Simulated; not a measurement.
The cell was built from the zincblende type and relaxed in the same program, and has space group F-43m; it needn't be a known or the stable phase.

Input and log of a run on AsP: DFT, PBE, all-electron PAW with datasets made for the crystal, scalar-relativistic.

```yaml
crystal:
  lattice:
    - [0.0, 2.922242132, 2.922242132]
    - [2.922242132, 0.0, 2.922242132]
    - [2.922242132, 2.922242132, 0.0]
  atoms:
    - { symbol: As, position: [0.0, 0.0, 0.0] }
    - { symbol: P, position: [0.25, 0.25, 0.25] }
kpoints:
  mp_grid: { grid: [12, 12, 12] }
  band_path:
    path:
      - [0.0, 0.0, 0.0]
      - [-0.5, -0.5, 0.0]
      - [-0.375, -0.375, 0.25]
      - [-0.375, 0.0, 0.375]
      - [0.0, 0.0, 0.0]
      - [0.0, 0.0, 0.5]
      - [-0.5, -0.25, 0.25]
      - [-0.5, -0.5, 0.0]
    npoints: 8
scf:
  occupations: { method: fermi_dirac, width: 0.05 }
hamiltonian:
  xc: pbe
  pseudopotentials: { kind: all_electron, datasets: crystal }
output:
  forces: true
  stress: true
  eigenvalues: true
  efg: { contact_densities: true }
```

What the program printed:

```
hamiltonian.pseudopotentials.datasets: crystal makes datasets for this crystal and solves the spheres of its atoms anew in each pass: cutoff 180.0 eV, the density's 900.0 eV; for an error of 0.50 meV an atom under PBE, 1.0 meV for the cell; an energy difference from a run of another recipe may be off by several times the error for the cell, under r2SCAN by more, where some 0.1 meV an atom stays at smaller errors; P in spheres of 1.323 Å, 5 of its electrons in bands; As in spheres of 1.201 Å, 5 of its electrons in bands, 10 on its site; only band paths and densities of states list, in semicore columns, the levels of the semicore shells that are solved separately: 3d of As
Engine: dft
Pseudopotentials: kind: all_electron
Pseudopotential: As, paw, valence charge 15, recommended cutoff 180 eV (normal), Koelling and Harmon's equation, gaussian nucleus
Pseudopotential: P, paw, valence charge 5, recommended cutoff 180 eV (normal), Koelling and Harmon's equation, gaussian nucleus
Functional definition: PBE
  parameter kappa = 0.804
  parameter beta = 0.06672455060314922
  exchange = pbe_x(kappa = kappa, mu = beta*pi^2/3)
  correlation = pbe_c(beta = beta)
Crystal: 2 atoms, lattice volume = 49.909 Å³
Basis set: ecut = 180 eV, 283 PW (Γ), exchange–correlation on 48×48×48 points (8 copies of the dense FFT grid, shifted against one another)
Bands: 9, of which v1, the nominal top of the filled ones, is band 5 counted from 1 (4 counted from 0)
Symmetry: 24 space group operations
Space group: F-43m (ITA 216), of the structure as read, at distance tolerance 3.7e-5 Å
k-points: 72 of 1728 (time reversal used)
Non-local potential: As, projectors of the file, l = 0: 1, l = 1: 1
Non-local potential: P, projectors of the file, l = 0: 1, l = 1: 1
PAW form: soft (Blöchl's): semilocal exchange-correlation on the pseudo side does not see the compensation charge
PAW one-centre angular grid: As, 110 points (default); XC on its mesh's 1865 points in the sphere
PAW one-centre angular grid: P, 110 points (default); XC on its mesh's 1979 points in the sphere
Initial density: superposition of atomic densities (neutral atoms: chi_scale 0, normalization atom)
Initial wavefunctions: pseudopotential atomic-orbital guess
Functional: x = pbe(κ = 0.804, μ = 0.2195149727645171), c = pbe(β = 0.06672455060314922)
iter 1 solved again at ethr=3.40e-3 eV; its pass at ethr=1.00e-1 eV (dr2=3.40e-1 eV) is discarded
SCF iter   1: F=—  HF=-70832.058086 eV  |F-HF|=—  |Δ(HF+E_count)|=         —  Δρ=2.26e-2  dr2=3.10e-1  ethr=3.40e-3  ⟨swp⟩=3.8  Hψ=4059  notcnv=0
preconditioner: auto → none  [metal: Δε(μ)=0.050 eV  Ē_g=9.608 eV  σ=0.050 eV  W_gap=0.24  n_scr=8 (ndim 8)  ℏωp=16.6 eV  f_vac=0.000  D(μ)=1.01/eV (n_scr^D=8)  sad-step TF]
SCF iter   2: F=—  HF=-70832.018796 eV  |F-HF|=—  |Δ(HF+E_count)|=   3.93e-2  Δρ=1.28e-2  dr2=8.77e-2  ethr=3.10e-3  ⟨swp⟩=2.1  Hψ=1301  notcnv=0  defer=1
iter 3 solved again at ethr=6.30e-5 eV; its pass at ethr=8.77e-4 eV (dr2=6.30e-3 eV) is discarded
SCF iter   3: F=—  HF=-70832.003091 eV  |F-HF|=—  |Δ(HF+E_count)|=   1.57e-2  Δρ=2.50e-3  dr2=6.15e-3  ethr=6.30e-5  ⟨swp⟩=2.0  Hψ=2787  notcnv=0  defer=2
SCF iter   4: F=—  HF=-70832.002831 eV  |F-HF|=—  |Δ(HF+E_count)|=   2.60e-4  Δρ=2.02e-3  dr2=4.23e-3  ethr=6.15e-5  ⟨swp⟩=3.1  Hψ=1603  notcnv=0  defer=3
SCF iter   5: F=—  HF=-70832.001817 eV  |F-HF|=—  |Δ(HF+E_count)|=   1.01e-3  Δρ=6.10e-4  dr2=3.56e-4  ethr=4.23e-5  ⟨swp⟩=2.0  Hψ=1053  notcnv=0  defer=1
SCF iter   6: F=—  HF=-70832.001746 eV  |F-HF|=—  |Δ(HF+E_count)|=   7.05e-5  Δρ=8.52e-5  dr2=3.84e-6  ethr=3.56e-6  ⟨swp⟩=2.4  Hψ=1430  notcnv=0  defer=1
SCF iter   7: F=—  HF=-70832.001748 eV  |F-HF|=—  |Δ(HF+E_count)|=   2.11e-6  Δρ=1.58e-5  dr2=1.55e-7  ethr=3.84e-8  ⟨swp⟩=2.8  Hψ=1150  notcnv=0  defer=1
SCF iter   8: F=-70832.001748 eV  HF=-70832.001748 eV  |F-HF|=1.97e-8  |Δ(HF+E_count)|=   3.83e-8  Δρ=5.42e-6  dr2=2.51e-8  ethr=1.55e-9  ⟨swp⟩=3.0  Hψ=1311  notcnv=0  defer=1
SCF 1 converged in 8 iterations: F = -70832.001743 eV  dr2 = 2.51e-8
  Residual-converged pass: ⟨swp⟩=3.6  Hψ=1351  notcnv=0  max |occ|·‖R‖ = 5.3e-6 eV (tolerance 5.3e-6 eV)  dr2=2.36e-8  dr2_onsite=1.65e-8  max |Δocc| = 6.6e-10
  greatest PAW one-centre occupation: 0.801 electrons in one spin orbital (limit 2), on the P atom at site 1 (counted from 0), in its partial waves of l = 0
NSCF: frozen V_eff on 57 k-points
SCF converged after 8 iterations
Free energy (F): -70832.001743 eV
Harris-Foulkes:  -70832.001743 eV  (|F-HF|=1.97e-8)
Internal energy: -70831.995726 eV  (E = F + TS)
E sigma→0 (E₀):  -70831.998734 eV
Entropy (-TS):   -0.006017 eV (-3.008 meV/atom)
Past the cutoff: the bands carry plane waves up to 1.75 times it, of which those up to 1.5 times it add -0.000165 eV an atom, each by itself; the spheres take 0.000081 eV an atom off the energy for waves past 1.75 times it
By the cutoff:   a pressure is off by up to 0.005 GPa (1.2 times the spheres' own share and the shells' term, over an atom's volume, and 0.004 GPa: a bound that held against runs at twice the plane waves)
Past the cutoffs: a stress includes 0.0012 GPa for waves and charges beyond them, in addition to the slope of what the spheres take
In the spheres:  the bands' charges fall short by 1.7e-7 e at most (sound up to 1e-3), those of shells solved beside the bands by 1.2e-7 e (sound up to 5e-4)
Fermi energy:    7.382095 eV
--- Per-component energies (eV) ---
  The terms above E_closure are by the made datasets' own strengths, without shells solved beside the bands.
--- Forces (eV/Å), atoms counted from 1 ---
  atom   1  As    -0.00000000     0.00000000     0.00000000
  atom   2  P      0.00000000    -0.00000000     0.00000000
  max |Σ_I F_I| component: 2.96e-16 eV/Å
--- Stress (GPa, compression-positive) ---
        0.019926       0.000000      -0.000000
        0.000000       0.019926       0.000000
       -0.000000       0.000000       0.019926
  P = ⅓ Tr σ = 0.0199 GPa (0.199 kbar)
  It holds what live shells' own plane waves past their cutoff add
--- PAW observables at the nuclei: V_zz in 10²¹ V/m², potentials from the cell's mean, atoms counted from 1 ---
  atom   1  As V_zz =    -0.000000   η = 0.0000   by run symmetry: forbidden
            electrostatic potential = -4511.349015 V   contact ρ = 235609.768196 e/Å³
  atom   2  P  V_zz =    -0.000000   η = 0.0000   by run symmetry: forbidden
            electrostatic potential = -1491.921129 V   contact ρ = 16046.106649 e/Å³
--- Band table (eV; the first three rows and the last of 72) ---
  k-point 0: bands = ["-6.6697", "2.4061", "4.9579", "4.9579", "4.9579", "7.8405", "7.8405", "7.8405", "12.7198"]
  k-point 1: bands = ["-6.6027", "1.9552", "4.8608", "4.8608", "5.1398", "7.9848", "7.9848", "8.0092", "13.0275"]
  k-point 2: bands = ["-6.4056", "1.0081", "4.6342", "4.6342", "5.2709", "8.3259", "8.3259", "8.6218", "13.7537"]
  k-point 71: bands = ["-3.8960", "-3.2767", "2.3919", "2.4203", "8.3623", "8.8541", "10.1406", "10.4409", "14.5349"]
  guard bands above this table: 0 of the run's 9 bands, where the rule asks 2: the bands that hold charge and the lowest empty level above them stay in the table. A level can be missing at the table's top as with no guard band: raise scf.n_extra_bands
```

Cost: the run behind this (2 atoms in its input) took 13 s of wall time on one thread (processor not recorded). The program was a development build.
